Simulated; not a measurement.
**SrMn2As2 (P-3m1): equation of state**

An exercise on one series of results from a longer session: the logs are not shown, and one member is left open.

Computed with an electronic-structure code (DFT PBE, scalar-relativistic, plane waves, PAW, unless a step's input says otherwise).

### Starting point

The structure is trigonal, space group P-3m1 (No. 164). The conventional cell has a = 4.228 Å, b = 4.228 Å, c = 7.272 Å, α = 90.00°, β = 90.00°, γ = 120.00°. Sr (site symmetry -3m) has 6 As at 3.16 Å as nearest neighbours. Mn (site symmetry 3m) is surrounded by 4 As at 2.44 to 2.58 Å. Around As (site symmetry 3m) lie 4 Mn at 2.44 to 2.58 Å and 3 Sr at 3.16 Å.

Structure file:

```
Sr Mn As
1.0
     4.22825    0.00000    0.00000
    -2.11412    3.66177    0.00000
     0.00000    0.00000    7.27155
Sr Mn As
1 2 2
Direct
  0.00000 0.00000 0.00000
  0.33333 0.66667 0.61115
  0.66667 0.33333 0.38885
  0.33333 0.66667 0.27585
  0.66667 0.33333 0.72415
```

An earlier run at PBE left this cell at 22.517 Å³/atom and -0.02 GPa (12×12×6 mesh). The large moments point both ways and cancel.

Volume factors to run: 0.980, 1.020, 0.960, 1.040.

The first run:

input.yaml

```yaml
crystal:
  lattice:
    - [4.1998691217, 0.0, 0.0]
    - [-2.0999345608, 3.637193352, 0.0]
    - [0.0, 0.0, 7.2227510353]
  atoms:
    - { symbol: Sr, position: [0.0, 0.0, 2.582e-07] }
    - { symbol: Mn, position: [0.3333333333, 0.6666666667, 0.6111514067], spin: 3.92 }
    - { symbol: Mn, position: [0.6666666667, 0.3333333333, 0.3888486523], spin: -3.92 }
    - { symbol: As, position: [0.3333333333, 0.6666666667, 0.2758499021] }
    - { symbol: As, position: [0.6666666667, 0.3333333333, 0.7241497808] }
basis:
  ecutwfc: 420
  ecutrho_ratio: 4
kpoints:
  mp_grid: { grid: [12, 12, 6] }
hamiltonian:
  xc: pbe
scf:
  occupations: { method: gaussian, width: 0.05 }
output:
  forces: true
  stress: true
  eigenvalues: true
  populations: true
magnetization:
  spin_polarized: true
relax:
  f_tol: 0.01
  max_steps: 40
  cell: { stress_tol: 0.1, fix: [volume] }
```

Started as:

```bash
> dft run input.yaml --threads 4 --pin off --max-ram 10240MiB --backend cpu --events-out ev --progress --plain --runs-dir out
```

Steps of the session up to this table: Volume × 0.980; At 1.020 of the relaxed volume; Volume × 0.960; Volume × 1.040.

One table of the session follows, with a row left open; its other results are not shown here.

It belongs to the step «Energy and pressure against volume». 

| volume (Å³/atom) | energy (meV/atom) | pressure (GPa) | moment of atom 2 (μB) |
| --- | --- | --- | --- |
| 21.616 | 5.93 | 2.16 | 3.45 |
| 22.067 | 1.43 | 1.02 | 3.51 |
| 22.517 | 0.00 | -0.02 | 3.56 |
| 22.967 | ? | ? | ? |
| 23.418 | 5.37 | -1.85 | 3.65 |

**Question.** Estimate the row for volume (Å³/atom) = 22.967.

Worked estimate for «energy (meV/atom)». A straight line through the neighbours (22.517, 0.00) and (23.418, 5.37) gives 0.00 + (5.37 − 0.00) × (22.967 − 22.517) / (23.418 − 22.517) = 2.68; a parabola fitted to 3 rows on both sides gives 1.31.

The run gave: energy (meV/atom): 1.39; pressure (GPa): -0.99; moment of atom 2 (μB): 3.61. In «energy (meV/atom)» the line misses by +1.29 and the parabola by -0.08.

To keep in mind: Warnings in the runs' records: stability check not made.

Cost: 5 of the runs behind this (inputs of 5 atoms) took 42 to 72 s of wall time each (median 53 s), on 4 threads of Intel Xeon 6975P-C (Granite Rapids). The hosts were shared with other jobs. The program was a development build.
